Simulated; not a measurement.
# WS2 with Sb replacing W: Gradients around a point defect

Defect: Sb replacing W, cell charge -1, 24 atoms; a supercell of WS2 (space group P6_3/mmc) built from a COD entry, with the ions relaxed around the defect (PBE).

```cif
data_SbW7S16
_symmetry_space_group_name_H-M 'P-6m2'
_symmetry_Int_Tables_number 187
_cell_length_a 6.3600
_cell_length_b 6.3600
_cell_length_c 12.5000
_cell_angle_alpha 90.000
_cell_angle_beta 90.000
_cell_angle_gamma 120.000
loop_
_atom_site_label
_atom_site_type_symbol
_atom_site_symmetry_multiplicity
_atom_site_Wyckoff_symbol
_atom_site_fract_x
_atom_site_fract_y
_atom_site_fract_z
Sb Sb 1 a 0.0000 0.0000 0.0000
W2 W 3 j 0.0026 0.5013 0.0000
W5 W 3 k 0.1669 0.8331 0.5000
W8 W 1 f 0.6667 0.3333 0.5000
S9 S 2 g 0.0000 0.0000 0.3744
S10 S 6 n 0.0001 0.5000 0.3741
S13 S 6 n 0.1757 0.8243 0.8702
S16 S 2 i 0.6667 0.3333 0.8767
```

One atom of each set is listed.

Method: Kohn–Sham DFT, r2SCAN, plane waves and PAW, scalar-relativistic, 500 eV cutoff, Γ-centred 4×4×2 k-points, Fermi–Dirac smearing 0.01 eV, cell charge -1.

Conventions: |V_zz| ≥ |V_yy| ≥ |V_xx|, η = (V_xx − V_yy)/V_zz, C_Q = eQV_zz/h.

Moments used: Q(121Sb) = -543.0 mb; Q(33S) = -69.40 mb. A dash for C_Q marks nuclei without such a moment.

The last gradient column comes from a run on the pure host: its own cell of 6 atoms at the same lattice, r2SCAN, 12×12×3 k-points, ions relaxed with PBE. Small differences can come from the two k-meshes. The host run has forces up to 0.2 eV/Å, so its positions are off equilibrium and its gradients hang on them.

Problem. List the sites by distance from the defect with their parameters.

Solution. The run is not spin-polarised.

```tsv
site	atoms alike	distance (Å)	to the next image (Å)	V_zz (10²¹ V/m²)	η	C_Q (MHz)	V_zz (η) in the pure host
Sb	1	0.00	6.36	-5.30	0.00	69.6	W -17.44 (0.00)
S13	6	2.53	5.05	-2.44	0.08	4.10	-4.63 (0.00)
W2	3	3.18	3.18	-13.64	0.79	–	-17.44 (0.00)
S16	2	3.98	3.98	-4.35	0.00	7.30	-4.63 (0.00)
S9	2	4.68	7.82	-4.83	0.00	8.10	-4.63 (0.00)
S10	6	5.65	5.65	-4.51	0.02	7.57	-4.63 (0.00)
W8	1	7.25	7.25	-17.08	0.00	–	-17.44 (0.00)
```

The nearest sites are listed, then the nearest (where missing) and the farthest of each element: 7 of 8 sites, with |V_zz| up to 17.45 on the others.

Against the pure host, among the host's own atoms, the gradient tensor moves most on W2 at 3.18 Å, by 7.31 along its most changed direction (V_zz from -17.44 to -13.64); on W8, the farthest listed (7.25 Å), it moves by 0.36. On S13 the largest value lies along another axis than in the host, so the two V_zz can't be compared directly.

The impurity has 6 S at 2.53 Å.

The defect repeats with the cell of 24 atoms, so it feels its images. W2, S16, S10 and W8 lie about as near to a second image as to the first, so V_zz and η there (zeros too) aren't those beside a lone defect. The relaxation keeps the site symmetry -6m2 of the start, so the impurity can't leave its site; a start off the site could end lower. The gap on the mesh is only 0.20 eV, so the electronic state itself may be unsound. A uniform background compensates the cell's charge. Without spin–orbit coupling the gradients at and beside W can be off by some per cent, at some sites by far more. With these PAW files V_zz is typically within 2 to 3 % of all-electron values, but misses above 10 % occur on Sb. At these positions the forces reach 0.3 eV/Å with r2SCAN.

Cost: of two timed runs behind this (inputs of 6 to 24 atoms), the shorter needed 2.4 min of wall time and the longer 2.5 min, on one thread of Arm Neoverse N1 or Arm Neoverse V2. Launch command: `dft run input.yaml --threads 1 --pin off --max-ram 3072MiB --backend cpu --events-out ev --progress --plain --runs-dir out`. The machines were shared, so the times are rough. The program was a development build.
